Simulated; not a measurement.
# Preparing CdSe (P6_3mc) as a host crystal

Aim: the runs on the perfect crystal CdSe (P6_3mc) that a defect calculation needs first.

Program: an electronic-structure code. Level of theory: plane-wave PAW DFT, r2SCAN; relaxation of the host's cell and atoms; PAW set soft_1, in the first sound run; inputs show where later runs differ. Results are calculated unless marked as measured.

### 1. Set-up

It takes space group P6_3mc (No. 186, hexagonal). Conventional cell: a = 4.300 Å, b = 4.300 Å, c = 7.000 Å, α = 90.00°, β = 90.00°, γ = 120.00°. Cd has 4 Se at 2.63 Å nearest. Nearest to Se lie 4 Cd at 2.63 Å. Farther neighbours and most contacts between anions are not listed.

### 2. Host cell relaxation

Lattice and positions are set free, within the symmetry that the program keeps.

Input file cell/input.yaml:

```yaml
crystal:
  lattice:
    - [4.3, 0.0, 0.0]
    - [-2.15, 3.7239092, 0.0]
    - [0.0, 0.0, 7.0]
  atoms:
    - { symbol: Cd, position: [0.333333, 0.666667, 0.0] }
    - { symbol: Cd, position: [0.666667, 0.333333, 0.5] }
    - { symbol: Se, position: [0.333333, 0.666667, 0.376] }
    - { symbol: Se, position: [0.666667, 0.333333, 0.876] }
basis:
  ecutwfc: 500
  xc_grid: 2
hamiltonian:
  xc: r2scan
  pseudopotentials: { kind: paw, paw: { folder: soft_1 } }
kpoints:
  mp_grid: { grid: [8, 8, 4] }
scf:
  occupations: { method: fixed }
  max_iter: 100
relax:
  f_tol: 0.005
  max_steps: 60
  cell: {}
output:
  forces: true
  stress: true
checkpoint:
  write: "../cell.run"
  compress: false
  write_wavefunctions: false
  write_every: 100000
```

The run is started by

```bash
$ dft run input.yaml --threads 32 --pin off --max-ram 56524MiB --backend cuda --events-out ev --progress --plain --runs-dir out --max-vram 78GiB
```

Numbers of over 12 decimals in the logs are rounded to 6 here.

Output:

```text
Warning: the atoms were moved onto the symmetric positions of the space group found under crystal.symmetry.tolerance 1.0e-5 (fractional; no operation is sought that the atoms, as they stand in a round [...]
Engine: dft, aarch64-unknown-linux-gnu
[...]
Pseudopotential: Cd, paw, valence charge 20, recommended cutoff 500 eV (meta_gga), soft_1/Cd.paw
Pseudopotential: Se, paw, valence charge 16, recommended cutoff 500 eV (meta_gga), soft_1/Se.paw
Functional definition: r2SCAN
[...]
Crystal: 4 atoms, lattice volume = 112.090 Å³
Basis set: ecut = 500 eV, 2827 PW (Γ), exchange–correlation on 64×64×108 points (8 copies of the dense FFT grid, shifted against one another)
Bands: 44, of which v1, the nominal top of the filled ones, is band 36 counted from 1 (35 counted from 0)
[...]
Space group: P63mc (ITA 186), of the structure as read, at distance tolerance 4.8e-5 Å
k-points: 30 of 256 (time reversal used)
[...]
SCF 4 converged in 7 iterations: F = -27495.823122 eV  dr2 = 7.39e-12
relax step   4: F+E_penalty+E_count = -27495.82312156 eV  Δ(F+E_penalty+E_count) = -1.172e-3 eV  max|allowed force component| = 5.865e-4 eV/Å  Δτ_max = 0.0000 Å  P = -0.031 GPa  Ω = 115.532 Å³  stress [...]
basis re-selected at this cell: Δ(F+E_penalty+E_count) = -1.172e-3 eV, ΔP = +0.002 GPa vs the last step (what re-selecting the basis moved, of the pressure what is left beyond the Pulay correction tha [...]
SCF converged after 7 iterations
Free energy (F): -27495.823122 eV
[...]
Fermi energy:    6.629441 eV
--- Per-component energies (eV) ---
[...]
--- Forces (eV/Å), atoms counted from 1 ---
[...]
--- Stress (GPa, compression-positive) ---
       -0.031590      -0.000000       0.000000
        0.000000      -0.031590      -0.000000
        0.000000      -0.000000      -0.029233
  P = ⅓ Tr σ = -0.0308 GPa (-0.308 kbar)
--- Band table (eV; the first three rows and the last of 30) ---
[...]
--- Relaxed structure (3 steps of the walk, 3 accepted, 1 SCFs on fresh bases) ---
[...]
```

Wall time 4.3 s (1 × NVIDIA GB200 with 32 threads of Arm Neoverse V2, shared host); peak memory 1.2 GiB.

Relaxation path:

| step | energy less that of the first step (eV) | largest force component (eV/Å) | pressure (GPa) | volume (Å³) |
| --- | --- | --- | --- | --- |
| 1 | 0.0000 | 0.0087 | 1.63 | 112.09 |
| 2 | -0.0124 | 0.0010 | -0.61 | 116.88 |
| 3 | -0.0156 | 0.0006 | -0.03 | 115.53 |
| 4* | -0.0168 | 0.0006 | -0.03 | 115.53 |

Relaxation steps marked * repeat the geometry before them on a plane-wave basis chosen anew for their cell, so energy and pressure can jump there.

| conventional cell, symmetrised | before | after | change |
| --- | --- | --- | --- |
| a (Å) | 4.300 | 4.341 | +1.0 % |
| b (Å) | 4.300 | 4.341 | +1.0 % |
| c (Å) | 7.000 | 7.080 | +1.1 % |
| volume (Å³/atom) | 28.02 | 28.88 | +3.1 % |

Final coordinates:

```xyz
4
Lattice="4.3409 0.0000 0.0000 -2.1704 3.7593 0.0000 0.0000 0.0000 7.0797" Properties=species:S:1:pos:R:3 pbc="T T T"
Cd    0.0000    2.5062    0.0004
Cd    2.1704    1.2531    3.5402
Se    0.0000    2.5062    2.6615
Se    2.1704    1.2531    6.2014
```

This step gave:

* pressure: -0.03080 GPa

The relaxation ends with a largest force component of 5.9e-4 eV/Å and a pressure of -0.03 GPa.

### 3. Dielectric tensors of the host

The response to a uniform electric field gives the electronic dielectric tensor.

This step: plane-wave PAW DFPT, PBEsol; dielectric tensors, Born charges and zone-centre modes of the host; PAW set soft_1.

Input file eps/input.yaml:

```yaml
crystal:
  lattice:
    - [4.3408983867, 0.0, 0.0]
    - [-2.1704491933, 3.7593282781, 0.0]
    - [0.0, 0.0, 7.0796634709]
  atoms:
    - { symbol: Cd, position: [0.3333333333, 0.6666666667, 5.72239e-05] }
    - { symbol: Cd, position: [0.6666666667, 0.3333333333, 0.5000572239] }
    - { symbol: Se, position: [0.3333333333, 0.6666666667, 0.3759427761] }
    - { symbol: Se, position: [0.6666666667, 0.3333333333, 0.8759427761] }
basis:
  ecutwfc: 420
hamiltonian:
  xc: pbesol
  pseudopotentials: { kind: paw, paw: { folder: soft_1 }, xc_functional: pbe }
kpoints:
  mp_grid: { grid: [6, 6, 4] }
scf:
  occupations: { method: fixed }
  max_iter: 100
phonons:
  method: dfpt
  dielectric: true
  rigid_motions: translations
```

Output:

```text
[...]
Crystal: 4 atoms, lattice volume = 115.532 Å³
Basis set: ecut = 420 eV, 2273 PW (Γ), exchange–correlation on 60×60×96 points (8 copies of the dense FFT grid, shifted against one another)
Bands: 44, of which v1, the nominal top of the filled ones, is band 36 counted from 1 (35 counted from 0)
[...]
k-points: 47 of 144 (irreducible under 2 space group operations, time reversal used)
[...]
SCF iter   1: F=—  HF=-27220.045816 eV  |F-HF|=—  |Δ(HF+E_count)|=         —  Δρ=4.88e-2  dr2=2.84e0  ethr=3.10e-3  ⟨swp⟩=4.4  Hψ=6277  notcnv=0  defer=279
[...]
SCF iter   5: F=-27218.920525 eV  HF=-27218.920525 eV  |F-HF|=2.02e-8  |Δ(HF+E_count)|=   2.58e-7  Δρ=2.46e-6  dr2=1.19e-8  ethr=2.59e-10
SCF 1 converged in 5 iterations: F = -27218.920525 eV  dr2 = 1.19e-8
[...]
WARN: field response: inside a basis, on 14×14×8 points, no mesh in reach settles it: take ε∞, Z* and everything formed from them with what they may err, as stated (eps_inf_uncertainty, zstar_uncertai [...]
WARN: field response: ε∞ stands inside a basis, on 14×14×8 points; the force constants stand on the 6×6×4 k-mesh, whose period is 7.67 times the interband length at k = (0.0000, 0.0000, 0.0000), direc [...]
SCF converged after 11 iterations
Free energy (F): -27218.950213 eV
[...]
Fermi energy:    6.795689 eV
[...]
--- Band table (eV; the first three rows and the last of 47) ---
[...]
--- Phonons (Γ-DFPT): 4 representative perturbations + reference (Σ response iterations 23) ---
  k mesh reduced under 2 symmetry operations, with k and −k counted as one. Each operation leaves every solved perturbation unchanged. A smaller set is not considered because the run solves the response to a homogeneous field
  ASR residual: 1.229e-5 → 0.000e0 eV/Å²; symmetrization residual: 2.953e-9 eV/Å²
  ASR residual per site (eV/Å²): 9.10e-6 9.10e-6 1.23e-5 1.23e-5
  Γ frequencies (cm⁻¹): 0.00 0.00 0.00 35.46 35.46 118.72 156.64 161.06 161.06 163.00 163.00 176.09
  ε∞ (high-frequency dielectric tensor):
        8.024589     0.000000     0.000000
       -0.000000     8.024589     0.000000
        0.000000     0.000000     8.092318
  ε⁰ (static dielectric tensor: ions relaxed, cell fixed):
       11.427283     0.000000     0.000000
       -0.000000    11.427283     0.000000
        0.000000     0.000000    12.092609
  ε⁰ − ε∞ (ionic part):
        3.402694     0.000000     0.000000
        0.000000     3.402694     0.000000
        0.000000     0.000000     4.000291
  softest optical mode at Γ: 35.46 cm⁻¹; the repairs (sum rule, projections) moved no ω² at Γ by more than (0.21 cm⁻¹)²
  Born effective charges Z* (e; rows j = field, columns β = displacement):
    site 0:
         2.19236    0.00000    0.00000
         0.00000    2.19236    0.00000
        -0.00000    0.00000    2.31190
    site 1:
         2.19236    0.00000    0.00000
        -0.00000    2.19236    0.00000
        -0.00000    0.00000    2.31190
    site 2:
        -2.19236   -0.00000   -0.00000
        -0.00000   -2.19236   -0.00000
        -0.00000   -0.00000   -2.31190
    site 3:
        -2.19236   -0.00000    0.00000
        -0.00000   -2.19236   -0.00000
         0.00000   -0.00000   -2.31190
  Z* charge neutrality: 1.431e-2 e pre-enforcement
  solved inside a basis spanned on kpoints, on 14×14×8 k-points transformed towards the longest dipole, which do not settle them: ε∞ is read to err by 1.0e-1, Z* by 1.0e-1 e (field_mesh: kpoints solves on kpoints); Z* is corrected for what the basis lacks
  optical modes at Γ without the LO–TO term, one row a degenerate level:
      ω (cm⁻¹)  modes    IR ((D/Å)²/amu)
         35.46      2             0.0000
        118.72      1             0.0000
        156.64      1             5.3168
        161.06      2             9.5623
        163.00      2             0.0000
        176.09      1             0.0000
  optical modes at Γ + LO–TO along q̂ = [1.0000, 0.0000, 0.0000]:
      ω (cm⁻¹)  modes    IR ((D/Å)²/amu)
         35.46      2             0.0000
        118.72      1             0.0000
        156.64      1             5.3168
        161.06      1             4.7812
        163.00      2             0.0000
        176.09      1             0.0000
        192.20      1             4.7812
  optical modes at Γ + LO–TO along q̂ = [0.0000, 1.0000, 0.0000]:
      ω (cm⁻¹)  modes    IR ((D/Å)²/amu)
         35.46      2             0.0000
        118.72      1             0.0000
        156.64      1             5.3168
        161.06      1             4.7812
        163.00      2             0.0000
        176.09      1             0.0000
        192.20      1             4.7812
  optical modes at Γ + LO–TO along q̂ = [0.0000, 0.0000, 1.0000]:
      ω (cm⁻¹)  modes    IR ((D/Å)²/amu)
         35.46      2             0.0000
        118.72      1             0.0000
        161.06      2             9.5623
        163.00      2             0.0000
        176.09      1             0.0000
        191.48      1             5.3168
[...]
```

The job ended after 18 s (1 × NVIDIA GB200 with 32 threads; peak memory 5.4 GiB).

Electronic dielectric tensor:

```
8.02 0.00 0.00
0.00 8.02 0.00
0.00 0.00 8.09
```

Static dielectric tensor:

```
11.43  0.00  0.00
 0.00 11.43  0.00
 0.00  0.00 12.09
```

The principal values of the electronic dielectric tensor are 8.02, 8.02 and 8.09. The principal values of the static dielectric tensor are 11.43, 11.43 and 12.09.

### 4. Primitive cell on a dense mesh

A dense mesh gives the host's converged energy, against which the supercell's sampling is tested.

This step: plane-wave PAW DFT, r2SCAN; single point of the host's primitive cell on a dense mesh; PAW set soft_1.

Input file dense/input.yaml:

```yaml
crystal:
  lattice:
    - [4.3408983867, 0.0, 0.0]
    - [-2.1704491933, 3.7593282781, 0.0]
    - [0.0, 0.0, 7.0796634709]
  atoms:
    - { symbol: Cd, position: [0.3333333333, 0.6666666667, 5.72239e-05] }
    - { symbol: Cd, position: [0.6666666667, 0.3333333333, 0.5000572239] }
    - { symbol: Se, position: [0.3333333333, 0.6666666667, 0.3759427761] }
    - { symbol: Se, position: [0.6666666667, 0.3333333333, 0.8759427761] }
basis:
  ecutwfc: 500
  xc_grid: 2
hamiltonian:
  xc: r2scan
  pseudopotentials: { kind: paw, paw: { folder: soft_1 } }
kpoints:
  mp_grid: { grid: [8, 8, 4] }
scf:
  occupations: { method: fermi_dirac, width: 0.01 }
  max_iter: 80
```

Output:

```text
[...]
Crystal: 4 atoms, lattice volume = 115.532 Å³
Basis set: ecut = 500 eV, 2875 PW (Γ), exchange–correlation on 64×64×108 points (8 copies of the dense FFT grid, shifted against one another)
Bands: 41, of which v1, the nominal top of the filled ones, is band 36 counted from 1 (35 counted from 0)
[...]
k-points: 30 of 256 (time reversal used)
[...]
SCF iter   2: F=—  HF=-27495.862948 eV  |F-HF|=—  |Δ(HF+E_count)|=   7.36e-1  Δρ=2.04e-2  dr2=3.36e-1  dr2_τ=2.87e-2  ethr=3.10e-3  ⟨swp⟩=3.0  Hψ=2160  notcnv=0  defer=30
[...]
SCF iter   7: F=—  HF=-27495.823119 eV  |F-HF|=—  |Δ(HF+E_count)|=   1.40e-3  Δρ=4.62e-5  dr2=2.61e-6  dr2_τ=4.06e-8  ethr=9.57e-8  ⟨swp⟩=2.0  Hψ=1809  notcnv=0  defer=30
SCF iter   8: F=-27495.823122 eV  HF=-27495.823121 eV  |F-HF|=5.91e-8  |Δ(HF+E_count)|=   2.17e-6  Δρ=8.07e-6  dr2=9.30e-8  dr2_τ=3.31e-9  ethr=1.60e-10  ⟨swp⟩=2.0  Hψ=3450  notcnv=0
SCF 1 converged in 8 iterations: F = -27495.823122 eV  dr2 = 9.30e-8
[...]
SCF converged after 8 iterations
Free energy (F): -27495.823122 eV
[...]
Fermi energy:    7.181609 eV
[...]
```

Wall time 1.3 s (1 × NVIDIA GB200 with 32 threads); peak memory 1.1 GiB; 2.7 s of CPU time.

The column dr2 measures how far the density is from self-consistency, as an energy; F and HF (Harris–Foulkes) agree once it is small.

### 5. Self-consistent run

This step: plane-wave PAW DFT, r2SCAN; single point of the defect-free supercell, a test of its k-points; PAW set soft_1.

System of this step: CdSe (P6_3mc). The cell holds 72 atoms: 36 Cd and 36 Se. Its edges and angles: a = 13.023 Å, b = 13.023 Å, c = 14.159 Å, α = 90.0°, β = 90.0°, γ = 120.0°.

Input file pristine.sampling/input.yaml:

```yaml
crystal:
  lattice:
    - [13.02269516, 0.0, 0.0]
    - [-6.51134758, 11.2779848343, 0.0]
    - [0.0, 0.0, 14.1593269417]
  atoms:
    - { symbol: Cd, position: [0.1111111111, 0.2222222222, 2.8612e-05] }
    - { symbol: Cd, position: [0.2222222222, 0.1111111111, 0.250028612] }
    - { symbol: Se, position: [0.1111111111, 0.2222222222, 0.187971388] }
    - { symbol: Se, position: [0.2222222222, 0.1111111111, 0.437971388] }
    - { symbol: Cd, position: [0.1111111111, 0.2222222222, 0.500028612] }
    - { symbol: Cd, position: [0.2222222222, 0.1111111111, 0.7500286119] }
    - { symbol: Se, position: [0.1111111111, 0.2222222222, 0.687971388] }
    - { symbol: Se, position: [0.2222222222, 0.1111111111, 0.937971388] }
    - { symbol: Cd, position: [0.1111111111, 0.5555555556, 2.8612e-05] }
    - { symbol: Cd, position: [0.2222222222, 0.4444444444, 0.250028612] }
    - { symbol: Se, position: [0.1111111111, 0.5555555556, 0.187971388] }
    - { symbol: Se, position: [0.2222222222, 0.4444444444, 0.437971388] }
    - { symbol: Cd, position: [0.1111111111, 0.5555555556, 0.500028612] }
    - { symbol: Cd, position: [0.2222222222, 0.4444444444, 0.7500286119] }
    - { symbol: Se, position: [0.1111111111, 0.5555555556, 0.687971388] }
    - { symbol: Se, position: [0.2222222222, 0.4444444444, 0.937971388] }
    - { symbol: Cd, position: [0.1111111111, 0.8888888889, 2.8612e-05] }
    - { symbol: Cd, position: [0.2222222222, 0.7777777778, 0.250028612] }
    - { symbol: Se, position: [0.1111111111, 0.8888888889, 0.187971388] }
    - { symbol: Se, position: [0.2222222222, 0.7777777778, 0.437971388] }
    - { symbol: Cd, position: [0.1111111111, 0.8888888889, 0.500028612] }
    - { symbol: Cd, position: [0.2222222222, 0.7777777778, 0.7500286119] }
    - { symbol: Se, position: [0.1111111111, 0.8888888889, 0.687971388] }
    - { symbol: Se, position: [0.2222222222, 0.7777777778, 0.937971388] }
    - { symbol: Cd, position: [0.4444444444, 0.2222222222, 2.8612e-05] }
    - { symbol: Cd, position: [0.5555555556, 0.1111111111, 0.250028612] }
    - { symbol: Se, position: [0.4444444444, 0.2222222222, 0.187971388] }
    - { symbol: Se, position: [0.5555555556, 0.1111111111, 0.437971388] }
    - { symbol: Cd, position: [0.4444444444, 0.2222222222, 0.500028612] }
    - { symbol: Cd, position: [0.5555555556, 0.1111111111, 0.7500286119] }
    - { symbol: Se, position: [0.4444444444, 0.2222222222, 0.687971388] }
    - { symbol: Se, position: [0.5555555556, 0.1111111111, 0.937971388] }
    - { symbol: Cd, position: [0.4444444444, 0.5555555556, 2.8612e-05] }
    - { symbol: Cd, position: [0.5555555556, 0.4444444444, 0.250028612] }
    - { symbol: Se, position: [0.4444444444, 0.5555555556, 0.187971388] }
    - { symbol: Se, position: [0.5555555556, 0.4444444444, 0.437971388] }
    - { symbol: Cd, position: [0.4444444444, 0.5555555556, 0.500028612] }
    - { symbol: Cd, position: [0.5555555556, 0.4444444444, 0.7500286119] }
    - { symbol: Se, position: [0.4444444444, 0.5555555556, 0.687971388] }
    - { symbol: Se, position: [0.5555555556, 0.4444444444, 0.937971388] }
    - { symbol: Cd, position: [0.4444444444, 0.8888888889, 2.8612e-05] }
    - { symbol: Cd, position: [0.5555555556, 0.7777777778, 0.250028612] }
    - { symbol: Se, position: [0.4444444444, 0.8888888889, 0.187971388] }
    - { symbol: Se, position: [0.5555555556, 0.7777777778, 0.437971388] }
    - { symbol: Cd, position: [0.4444444444, 0.8888888889, 0.500028612] }
    - { symbol: Cd, position: [0.5555555556, 0.7777777778, 0.7500286119] }
    - { symbol: Se, position: [0.4444444444, 0.8888888889, 0.687971388] }
    - { symbol: Se, position: [0.5555555556, 0.7777777778, 0.937971388] }
    - { symbol: Cd, position: [0.7777777778, 0.2222222222, 2.8612e-05] }
    - { symbol: Cd, position: [0.8888888889, 0.1111111111, 0.250028612] }
    - { symbol: Se, position: [0.7777777778, 0.2222222222, 0.187971388] }
    - { symbol: Se, position: [0.8888888889, 0.1111111111, 0.437971388] }
    - { symbol: Cd, position: [0.7777777778, 0.2222222222, 0.500028612] }
    - { symbol: Cd, position: [0.8888888889, 0.1111111111, 0.7500286119] }
    - { symbol: Se, position: [0.7777777778, 0.2222222222, 0.687971388] }
    - { symbol: Se, position: [0.8888888889, 0.1111111111, 0.937971388] }
    - { symbol: Cd, position: [0.7777777778, 0.5555555556, 2.8612e-05] }
    - { symbol: Cd, position: [0.8888888889, 0.4444444444, 0.250028612] }
    - { symbol: Se, position: [0.7777777778, 0.5555555556, 0.187971388] }
    - { symbol: Se, position: [0.8888888889, 0.4444444444, 0.437971388] }
    - { symbol: Cd, position: [0.7777777778, 0.5555555556, 0.500028612] }
    - { symbol: Cd, position: [0.8888888889, 0.4444444444, 0.7500286119] }
    - { symbol: Se, position: [0.7777777778, 0.5555555556, 0.687971388] }
    - { symbol: Se, position: [0.8888888889, 0.4444444444, 0.937971388] }
    - { symbol: Cd, position: [0.7777777778, 0.8888888889, 2.8612e-05] }
    - { symbol: Cd, position: [0.8888888889, 0.7777777778, 0.250028612] }
    - { symbol: Se, position: [0.7777777778, 0.8888888889, 0.187971388] }
    - { symbol: Se, position: [0.8888888889, 0.7777777778, 0.437971388] }
    - { symbol: Cd, position: [0.7777777778, 0.8888888889, 0.500028612] }
    - { symbol: Cd, position: [0.8888888889, 0.7777777778, 0.7500286119] }
    - { symbol: Se, position: [0.7777777778, 0.8888888889, 0.687971388] }
    - { symbol: Se, position: [0.8888888889, 0.7777777778, 0.937971388] }
basis:
  ecutwfc: 500
  xc_grid: 2
hamiltonian:
  xc: r2scan
  pseudopotentials: { kind: paw, paw: { folder: soft_1 } }
kpoints:
  mp_grid: { grid: [1, 1, 1], shift: [0.25, 0.25, 0.25] }
scf:
  occupations: { method: fermi_dirac, width: 0.01 }
  max_iter: 80
```

Output:

```text
[...]
Crystal: 72 atoms, lattice volume = 2079.577 Å³
Basis set: ecut = 500 eV, 52785 PW (Γ), exchange–correlation on 192×192×216 points (8 copies of the dense FFT grid, shifted against one another)
Bands: 720, of which v1, the nominal top of the filled ones, is band 648 counted from 1 (647 counted from 0)
[...]
k-points: 1
[...]
SCF iter   2: F=—  HF=-494926.615308 eV  |F-HF|=—  |Δ(HF+E_count)|=    1.34e1  Δρ=2.05e-2  dr2=6.21e0  dr2_τ=5.13e-1  ethr=3.10e-3  ⟨swp⟩=3.0  Hψ=1157  notcnv=0  defer=68
[...]
SCF iter   8: F=—  HF=-494925.805735 eV  |F-HF|=—  |Δ(HF+E_count)|=   1.66e-2  Δρ=8.69e-6  dr2=1.99e-6  dr2_τ=7.34e-8  ethr=4.06e-9  ⟨swp⟩=2.0  Hψ=1156  notcnv=0  defer=68
SCF iter   9: F=-494925.805737 eV  HF=-494925.805737 eV  |F-HF|=4.54e-9  |Δ(HF+E_count)|=   1.81e-6  Δρ=2.04e-6  dr2=1.03e-7  dr2_τ=1.33e-9  ethr=7.72e-11  ⟨swp⟩=3.0  Hψ=1866  notcnv=0
SCF 1 converged in 9 iterations: F = -494925.805737 eV  dr2 = 1.03e-7
[...]
SCF converged after 9 iterations
Free energy (F): -494925.805737 eV
[...]
Fermi energy:    7.674396 eV
[...]
```

Wall time 2.8 s (1 × NVIDIA GB200 with 32 threads); peak memory 1.5 GiB.

This step gave:

```
energy over dense mesh : -0.01374 eV/atom
```

(Part 1 of 2 ends here.)

[Logs are printed without paths, hosts, clocks, repeated set-up lines and the standing remarks that a program may print on its own settings, such as how far it seeks lower states.]

[Hosts, paths, dates, database ids (printed as entryN), source tags and the programs' standing remarks are cut or masked in the printed files.]

[Runs of the host that timed out are not shown.]

[For some hosts the program warned that the k-mesh of the response run may be too coarse for force constants and the static dielectric constant; such warnings are not always shown.]
